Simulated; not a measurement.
## CsLuS₂: relaxation

Launch command:

```bash
dft run input.yaml --threads 1 --pin off --max-ram 2560MiB --backend cpu --events-out ev --progress --plain --runs-dir out
```

Input:

```yaml
crystal:
  lattice:
    - [3.77162118, 6.53262439, 0.0]
    - [-3.77162118, 6.53262439, 0.0]
    - [0.0, -4.35508356, 14.38842555]
  atoms:
    - { symbol: Lu, position: [0.5, 0.5, 0.5] }
    - { symbol: S, position: [0.2303, 0.2303, 0.6909] }
    - { symbol: S, position: [0.7697, 0.7697, 0.3091] }
    - { symbol: Cs, position: [0.0, 0.0, 0.0] }
  symmetry: { tolerance: 0.0003 }
kpoints:
  mp_grid: { grid: [5, 5, 5], shift: [0, 0, 0] }
magnetization:
  spin_polarized: false
scf:
  occupations: { method: fermi_dirac }
  max_iter: 60
hamiltonian:
  pseudopotentials: { kind: paw }
  xc: pbe
basis:
  ecutwfc: 420
output:
  forces: true
  stress: true
  eigenvalues: true
relax:
  max_steps: 40
  cell: {}
```

Origin of the cell: a known structure type with other elements, at an estimated volume, so it need not be a known compound.

The smearing width isn't typed, so it takes its default of 0.1 eV.

Output (shortened):

```
SCF iter   1: F=—  HF=-22202.854190 eV  Δρ=2.14e-2  dr2=1.80e1
SCF iter   2: F=—  HF=-22200.305279 eV  Δρ=4.36e-3  dr2=6.87e-1
SCF iter   3: F=—  HF=-22200.205522 eV  Δρ=3.04e-3  dr2=6.78e-2
SCF iter   4: F=—  HF=-22200.212175 eV  Δρ=2.45e-3  dr2=3.23e-2
[… 3 lines left out …]
SCF iter   8: F=—  HF=-22200.171991 eV  Δρ=2.27e-5  dr2=1.14e-5
SCF iter   9: F=—  HF=-22200.171990 eV  Δρ=7.31e-6  dr2=1.33e-6
SCF iter  10: F=—  HF=-22200.171990 eV  Δρ=3.84e-6  dr2=3.65e-7
SCF iter  11: F=-22200.171990 eV  HF=-22200.171990 eV  Δρ=1.08e-6  dr2=2.81e-8
relax step   1: F+E_penalty+E_count = -22200.171990 eV  Δ(F+E_penalty+E_count) = +0.000e0 eV  max|allowed force component| = 8.981e-2 eV/Å  Δτ_max = 0.0000 Å  P = -0.744 GPa  Ω = 709.021 Å³ […]
relax step   2: F+E_penalty+E_count = -22200.328918 eV  Δ(F+E_penalty+E_count) = -1.569e-1 eV  max|allowed force component| = 7.900e-2 eV/Å  Δτ_max = 0.0272 Å  P = -0.803 GPa  Ω = 681.639 Å³ […]
relax step   3: F+E_penalty+E_count = -22200.713821 eV  Δ(F+E_penalty+E_count) = -3.849e-1 eV  max|allowed force component| = 3.843e-2 eV/Å  Δτ_max = 0.0651 Å  P = -0.973 GPa  Ω = 619.326 Å³ […]
[… 12 lines left out …]
relax step  16: F+E_penalty+E_count = -22214.496036 eV  Δ(F+E_penalty+E_count) = -1.761e-4 eV  max|allowed force component| = 5.013e-3 eV/Å  Δτ_max = 0.0019 Å  P = -0.047 GPa  Ω = 113.090 Å³ […]
relax step  17: F+E_penalty+E_count = -22214.496073 eV  Δ(F+E_penalty+E_count) = -3.678e-5 eV  max|allowed force component| = 1.257e-3 eV/Å  Δτ_max = 0.0026 Å  P = -0.002 GPa  Ω = 112.949 Å³ […]
relax step  18: F+E_penalty+E_count = -22214.493565 eV  Δ(F+E_penalty+E_count) = +2.508e-3 eV  max|allowed force component| = 6.980e-4 eV/Å  Δτ_max = 0.0000 Å  P = -0.004 GPa  Ω = 112.949 Å³  stress off target by 7.63e-3 GPa […]
SCF 18 converged in 7 iterations: F = -22214.493565 eV  dr2 = 2.44e-12
basis re-selected at this cell: Δ(F+E_penalty+E_count) = +2.508e-3 eV, ΔP = -0.002 GPa vs the last step (what re-selecting the basis moved, of the pressure what is left beyond the Pulay corre […]
SCF converged after 7 iterations
Free energy (F): -22214.493565 eV
Harris-Foulkes:  -22214.493565 eV  (|F-HF|=1.46e-11)
Internal energy: -22214.493560 eV  (E = F + TS)
E sigma→0 (E₀):  -22214.493562 eV
Entropy (-TS):   -0.000006 eV (-0.001 meV/atom)
[… 18 lines left out …]
  atom   2  S     -0.000000     0.000000    -0.000698
  atom   3  S      0.000000    -0.000000     0.000698
  atom   4  Cs    -0.000000    -0.000000     0.000000
  max |Σ_I F_I| component: 2.31e-18 eV/Å
--- Stress (GPa, compression-positive) ---
       -0.007627      -0.000000       0.000000
       -0.000000      -0.007627      -0.000000
        0.000000      -0.000000       0.003431
  P = ⅓ Tr σ = -0.0039 GPa (-0.039 kbar)
--- Relaxed structure (17 steps of the walk, 17 accepted, 1 SCFs on fresh bases) ---
  F+E_penalty+E_count = -22214.493565 eV   max|allowed force component| = 6.980e-4 eV/Å   (the final SCF, on the basis selected at the relaxed cell)
```

Q: What is wrong with this input?

A: It holds a lattice typed in bohr: `crystal.lattice` scaled. Self-consistency was reached. It reached the result of a sound input all the same, in 137 SCF iterations against 39.

It ran for 590 s of wall time on 1 CPU thread(s) of a shared host, from the program's own first density.
